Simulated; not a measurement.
All numbers below come from DFT PBE, scalar-relativistic, plane waves, PAW. Settings: cutoff 420 eV, Γ-centred meshes spaced at most about 0.3 Å⁻¹, and about 0.25 Å⁻¹ or finer for metals (2π included), Gaussian smearing. No spin polarisation.

All energies are static (0 K, no zero-point motion).

Compare these two cells of Ga₂GeO₃, each relaxed at this level.

A.

Space group R-3m:H (No. 166). a = 5.816 Å, b = 5.816 Å, c = 8.025 Å, α = 90.00°, β = 90.00°, γ = 120.00°
```csv
atom,site,symmetry,x,y,z
Ga,6c,3m,0.3333,0.6667,0.3302
Ge,3a,-3m,0.0000,0.0000,0.0000
O,9d,.2/m,0.3333,0.1667,0.1667
```

B.

Space group P6/mmm (No. 191). a = 5.571 Å, b = 5.571 Å, c = 2.720 Å, α = 90.00°, β = 90.00°, γ = 120.00°
```tsv
atom	site	symmetry	x	y	z
Ga	2c	-6m2	0.3333	0.6667	0.0000
Ge	1a	6/mmm	0.0000	0.0000	0.0000
O	3g	mmm	0.5000	0.0000	0.5000
```

Question: Which would you expect to be lower, and how large is the difference?

Answer: A is lower, by 22 meV/atom. A has space group R-3m (No. 166), 13.1 Å³/atom and no gap on its mesh; B has space group P6/mmm (No. 191), 12.2 Å³/atom and no gap. Counting O atoms around Ga and Ge (those within 1.25 times the shortest such distance or 1.15 times the sum of covalent radii; the shortest distance is added where it is long for a bond), A has Ga 3, Ge 6 and B has Ga 6, Ge 12 from 3.1 Å. The lower one is the more open, so pressure narrows the difference. Both come from invented guesses. The lowest form computed isn't among them: it has space group P6/mmm (No. 191), 12.2 Å³/atom and lies 97 meV/atom below the best shown.

The k mesh leaves some 4 meV/atom of noise in the energy of each metallic cell. Cells relaxed within their symmetry can be saddle points. Some candidate types were left out of the draw beforehand, so a known form may be missing.
